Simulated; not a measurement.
# BeI2: a single-point run

The task is a single-point run on BeI2. The structure is shown as the input types it. The cell is built on a prototype (CdI2 type) and needn't be the phase found in nature.

Program: an electronic-structure code. Level of theory: density functional or hybrid calculation with the settings of its input, plane waves (as first typed). These are calculated values, not measurements.

4 further runs of the same task are left out: 1 for a known fault of the program, 2 that didn't finish, 1 set aside as unsound or not needed.

## (1) The structure to begin with

The structure is trigonal, space group P-3m1 (No. 164). The conventional cell has a = 3.833 Å, b = 3.833 Å, c = 6.658 Å, α = 90.00°, β = 90.00°, γ = 120.00°. Be (site symmetry -3m) has 6 I at 2.68 Å as nearest neighbours. I (site symmetry 3m) is surrounded by 3 Be at 2.68 Å.

Structure file:

```
Be I
1.0
     3.83307    0.00000    0.00000
    -1.91654    3.31954    0.00000
     0.00000    0.00000    6.65761
Be I
1 2
Cartesian
  0.0000 0.0000 0.0000
  0.0000 2.2130 1.5152
  1.9165 1.1065 5.1425
```

## (2) Input and run

The input, input.yaml:

```yaml
crystal:
  lattice:
    - [3.8330708247, 0.0, 0.0]
    - [-1.9165354124, 3.3195367087, 0.0]
    - [0.0, 0.0, 6.6576119109]
  atoms:
    - { symbol: Be, position: [0.0, 0.0, 0.0] }
    - { symbol: I, position: [0.3333333333, 0.6666666667, 0.2275818551] }
    - { symbol: I, position: [0.6666666667, 0.3333333333, 0.7724181449] }
kpoints:
  mp_grid: { grid: [6, 6, 4] }
hamiltonian:
  xc: pbe
scf:
  occupations: { method: fixed }
  n_extra_bands: 4
  max_iter: 63
output:
  forces: true
  stress: true
  eigenvalues: true
basis:
  ecutwfc: 40
```

Started as:

```
> dft run input.yaml --threads 4 --pin off --max-ram 3686MiB --backend cpu --events-out ev --progress --plain --runs-dir out
```

Q: Will this input give a usable result? If not, why, and what should change?

The run converged and reported no error, with warnings (band overlap at count, cutoff below recommended, metallic iterate). It gives a pressure of -1516 GPa and a largest force of 13.7 eV/Å, which is large.

The suspect setting: basis.ecutwfc is 40. The cutoff lies far under what these potentials need. The potentials' recommended cutoff is 420 eV.

To check: delete basis.ecutwfc (the default then holds).

Of two timed runs behind this (inputs of 3 atoms), the shorter needed 0.85 s of wall time and the longer 2.9 s, on 4 threads (processor not recorded). Among them: PBE single point, 2.9 s. The program was a development build.
